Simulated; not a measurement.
## KH2O: reading a single point

```
CELL_PARAMETERS angstrom
4.61734 0.00000 0.00000
0.00000 3.93068 0.00000
-0.63317 0.00000 6.23345
ATOMIC_POSITIONS crystal
H 0.29000 0.04000 0.88000
H 0.71000 0.54000 0.12000
H 0.71000 0.96000 0.12000
H 0.29000 0.46000 0.88000
K 0.22800 0.25000 0.29500
K 0.77200 0.75000 0.70500
O 0.28900 0.25000 0.77800
O 0.71100 0.75000 0.22200
```

The numbers come from plane-wave PAW DFT: PBE, no spin polarisation, 420 eV, 6×7×5 Γ-centred k points, fermi-dirac occupations (width 0.1 eV). Nothing was relaxed.

Charges: Bader charges in e: K +0.70, H +0.31, O -1.32. In the mean K gives up most and O takes most.
Formation energy: -0.58 eV an atom against the elements' usual phases (free molecules for gases, crystals otherwise, with no correction for O₂ or N₂), so it is bound against them; other compounds may still compete. Relaxing would lower it.
Electronic structure: It is a metal, with about 2.2 states/eV a cell as the mean within 0.25 eV of the Fermi level, mostly H s (38 %), K s (22 %) and O p (13 %).
Forces: The largest is on H2 (and as large on other atoms): 0.52 eV/Å, components (-0.08, 0.33, 0.40). It makes 14° with the line to a nearest neighbour, O8 at 1.04 Å, pointing towards it.
Stress: The pressure is 3.8 GPa (compression positive), so with the atoms held at these fractions the cell would first expand. The principal stresses 2.0, 4.0, 5.3 GPa differ, so its shape would change too.

Origin: a known structure type with other elements, at an estimated volume, so it need not be a known compound. Caveats: many states at the Fermi level without spin polarisation, so a magnetic state may lie lower.

Run time: the run behind this (8 atoms in its input) needed 90 s of wall time on one thread (processor not recorded). The program was a development build.
